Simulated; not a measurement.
An input and the part of its output that reports the observables at the nuclei.

The cell is a structure deposited in the COD, ions relaxed with PBE at fixed cell.

```yaml
crystal:
  lattice:
    - [5.62, 0.0, 0.0]
    - [0.0, 16.91, 0.0]
    - [0.0, 0.0, 8.29]
  atoms:
    - { symbol: P, position: [0.0446060521, 0.1379470628, 0.25] }
    - { symbol: P, position: [0.9553939479, 0.8620529372, 0.75] }
    - { symbol: P, position: [0.0446060521, 0.3620529372, 0.75] }
    - { symbol: P, position: [0.9553939479, 0.6379470628, 0.25] }
    - { symbol: Br, position: [0.590872395, 0.4049765638, 0.25] }
    - { symbol: Br, position: [0.409127605, 0.5950234362, 0.75] }
    - { symbol: Br, position: [0.590872395, 0.0950234362, 0.75] }
    - { symbol: Br, position: [0.409127605, 0.9049765638, 0.25] }
    - { symbol: Br, position: [0.2711910191, 0.1297097384, 0.033374359] }
    - { symbol: Br, position: [0.7288089809, 0.8702902616, 0.533374359] }
    - { symbol: Br, position: [0.2711910191, 0.3702902616, 0.966625641] }
    - { symbol: Br, position: [0.7288089809, 0.6297097384, 0.466625641] }
    - { symbol: Br, position: [0.7288089809, 0.8702902616, 0.966625641] }
    - { symbol: Br, position: [0.2711910191, 0.1297097384, 0.466625641] }
    - { symbol: Br, position: [0.7288089809, 0.6297097384, 0.033374359] }
    - { symbol: Br, position: [0.2711910191, 0.3702902616, 0.533374359] }
    - { symbol: Br, position: [0.7971729605, 0.037966218, 0.25] }
    - { symbol: Br, position: [0.2028270395, 0.962033782, 0.75] }
    - { symbol: Br, position: [0.7971729605, 0.462033782, 0.75] }
    - { symbol: Br, position: [0.2028270395, 0.537966218, 0.25] }
    - { symbol: Br, position: [0.8391101557, 0.2496462736, 0.25] }
    - { symbol: Br, position: [0.1608898443, 0.7503537264, 0.75] }
    - { symbol: Br, position: [0.8391101557, 0.2503537264, 0.75] }
    - { symbol: Br, position: [0.1608898443, 0.7496462736, 0.25] }
kpoints:
  mp_grid: { grid: [5, 2, 4] }
scf:
  occupations: { method: fermi_dirac, width: 0.02 }
hamiltonian:
  xc: r2scan
  pseudopotentials: { kind: paw }
output:
  forces: true
  stress: true
  populations: true
  efg: { quadrupole_moments_barn: { Br: 0.2579 }, contact_densities: true }
  write_density: true
  write_potential: true
  elf: true
  volumetric_format: npy
```

```sh
dft run input.yaml --threads 1 --pin off --max-ram 3072MiB --backend cpu --events-out ev --progress --plain --runs-dir out
```

Of the output, the block on the nuclei alone is shown; the set-up, the SCF iterations, energies, forces and stress are cut. One atom of each set with nearly equal values is shown.

```
--- PAW observables at the nuclei: V_zz in 10²¹ V/m², potentials from the cell's mean, atoms counted from 1 ---
  atom   1  P  V_zz =    +0.527345   η = 0.4139   by run symmetry: allowed
            electrostatic potential = -1485.607644 V   contact ρ = 15997.778862 e/Å³
  atom   5  Br V_zz =    +8.250917   η = 0.7008   by run symmetry: allowed   C_q = +51.4527 MHz
            electrostatic potential = -4905.447170 V   contact ρ = 293004.123746 e/Å³
  atom   9  Br V_zz =   +77.374270   η = 0.0091   by run symmetry: allowed   C_q = +482.5055 MHz
            electrostatic potential = -4903.430237 V   contact ρ = 293018.477074 e/Å³
  atom  17  Br V_zz =   +75.408638   η = 0.0121   by run symmetry: allowed   C_q = +470.2478 MHz
            electrostatic potential = -4903.464100 V   contact ρ = 293015.808087 e/Å³
  atom  21  Br V_zz =   +77.035551   η = 0.0036   by run symmetry: allowed   C_q = +480.3933 MHz
            electrostatic potential = -4903.388780 V   contact ρ = 293018.669279 e/Å³
```

The run took 3.3 min of wall time (3.2 min of CPU time) and 2.9 GiB at its peak, on 1 thread of Intel Xeon Platinum 8488C (Sapphire Rapids) (x86_64; 16 cores open to the job, memory cap 3.0 GiB, no GPU), a shared host with a load of 0.6 a core.

The largest force is 0.3 eV/Å, so the atoms aren't at the calculated equilibrium and relaxing them would move these values. The database positions were far from equilibrium, so the relaxed structure may not be the compound's real one.
